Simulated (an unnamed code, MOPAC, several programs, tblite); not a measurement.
**Many methods on one cell: LaSb (NiAs type)**

LaSb, NiAs type, relaxed with r2SCAN in the unnamed code, was computed with several methods. The symmetry is P6_3/mmc (No. 194, hexagonal); conventional cell a = 4.581 Å, c = 8.031 Å, 36.49 Å³ an atom. Around La lie 6 Sb at 3.32 Å; around Sb lie 6 La at 3.32 Å. All values are calculated for a non-magnetic cell, which may be hypothetical.

```cif
data_structure
_symmetry_space_group_name_H-M 'P6_3/mmc'
_symmetry_Int_Tables_number 194
_cell_length_a 4.5812
_cell_length_b 4.5812
_cell_length_c 8.0312
_cell_angle_alpha 90.000
_cell_angle_beta 90.000
_cell_angle_gamma 120.000
_cell_volume 145.97
loop_
_atom_site_label
_atom_site_type_symbol
_atom_site_symmetry_multiplicity
_atom_site_Wyckoff_symbol
_atom_site_fract_x
_atom_site_fract_y
_atom_site_fract_z
_atom_site_occupancy
La1 La 2 a 0.00000 0.00000 0.00000 1
Sb1 Sb 2 c 0.33333 0.66667 0.25000 1
```

Gaps and times are for a single point on this cell; volume and bulk modulus come from each method's own relaxation or energy curve at fixed shape, which is too stiff where a cell has free coordinates or axes. Times are rough, from shared hosts (Arm Neoverse V1), and each method has its own mesh and cell size. A double dagger marks a value from a curve with shape and coordinates held. PM7 (MOPAC) and PM6 (MOPAC): levels, charges or heat of formation failed a check of plausibility, so no values are given. PM6 (MOPAC), PM7 (MOPAC), GFN1-xTB (tblite) treat a cluster of cells at its zone centre, which samples few k points: where these miss a band edge, the gap comes out too large for that reason alone. Gaps from k meshes are read at a limited set of points (mesh, symmetry points, PBE's band edges), so each method's own least gap may be somewhat smaller. xTB and the PM methods were fitted mostly to molecules, and can miss a solid's gap by electronvolts. d marks a direct gap, i an indirect one (no mark: not told apart), a dash a value that wasn't computed or didn't pass its checks.

| method | kind | gap (eV) | own volume (Å³/atom) | bulk modulus (GPa) | atoms computed | processor time |
| --- | --- | --- | --- | --- | --- | --- |
| light PBE (260 eV and a coarse mesh) | light plane-wave | overlap 0.31 | – | – | 4 | 1.9 s |
| GFN1-xTB (tblite) | tight binding | 0 | – | – | 36 | – |
| PBE | semilocal | overlap 0.27 | 36.41 | 50‡ | 4 | 8.3 s |
| r2SCAN | semilocal | overlap 0.05 | 36.49 | 53‡ | 4 | 18 s |
| PM7 (MOPAC) | semi-empirical | – | – | – | 36 | – |
| PM6 (MOPAC) | semi-empirical | – | – | – | 36 | – |

Runs without a result: GFN2-xTB (tblite) (single point), PBE/single zeta (GPAW) (single point).

With PBE and r2SCAN the bands overlap or touch, or nearly. Semilocal functionals can close a real gap, so this doesn't show a metal; small gaps of other methods may in turn close between the points read or with spin-orbit coupling, and the solid may be a semimetal.

Spin-orbit coupling is left out, which matters wherever the heavy atoms make up the band edges.
